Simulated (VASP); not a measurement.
AlGaO3:

```
CELL_PARAMETERS angstrom
-2.44476 4.23444 0.00000
-4.88951 0.00000 0.00000
-2.44476 1.41148 4.44896
ATOMIC_POSITIONS crystal
Ga 0.35210 0.35210 0.94371
Ga 0.14790 0.14790 0.55629
Al 0.85210 0.85210 0.44371
Al 0.64790 0.64790 0.05629
O 0.25000 0.55615 0.25000
O 0.44385 0.05615 0.75000
O 0.55615 0.94385 0.25000
O 0.94385 0.25000 0.25000
O 0.05615 0.75000 0.75000
O 0.75000 0.44385 0.75000
```

The cell comes from a database or a generator and needn't be the stable form of this composition.

```yaml
Program: VASP 6.6.1
Task: relaxation of cell and atoms
Functional: PBEsol
Potentials_or_basis: VASP PAW PBE potentials, release 64 (Ga_d, Al, O)
Cutoff: 600 eV
k_mesh: 6 × 6 × 6
Occupations: gaussian, width 0.02 eV
Spin: no spin polarisation
```

At the start: pressure -0.8 GPa; volume 9.21 Å³/atom.

How do energy, volume and symmetry change on relaxing?

Over 7 steps the energy falls by 23.4 meV/atom and the volume is 9.14 Å³/atom (-0.8 %); space group R32 (No. 155, to 0.05 Å).

The path:
```
step  energy change (eV)  largest force (eV/Å)  pressure (GPa)  volume (Å³)
   1              0.0000                1.3474           -0.82        92.11
   2             -0.2266                0.1441           -0.24        91.49
   3             -0.2279                0.1612           -0.35        91.53
   4             -0.2324                0.0873            0.26        91.26
   5             -0.2328                0.0983            0.51        91.15
   6             -0.2337                0.0166           -0.30        91.46
   7             -0.2338                0.0194           -0.11        91.39
```

Final structure:
```
CELL_PARAMETERS angstrom
-2.44674 4.23788 0.00000
-4.89348 0.00000 0.00000
-2.44674 1.41263 4.40693
ATOMIC_POSITIONS crystal
Ga 0.35465 0.35465 0.93606
Ga 0.14535 0.14535 0.56394
Al 0.85310 0.85310 0.44071
Al 0.64690 0.64690 0.05929
O 0.25000 0.56656 0.25000
O 0.45628 0.04372 0.75000
O 0.56656 0.93344 0.25000
O 0.93344 0.25000 0.25000
O 0.04372 0.75000 0.75000
O 0.75000 0.45628 0.75000
```

Caveat: the PAW data sets were made with another functional, which shifts forces and pressure a little.

The PBEsol cell relaxation behind this (10 atoms in its input) needed 2.9 min of wall time on 4 MPI ranks of AMD EPYC 9R14 (Zen 4). The command was `mpirun -np 4 vasp_std > vasp.out`. The host was shared with other jobs.
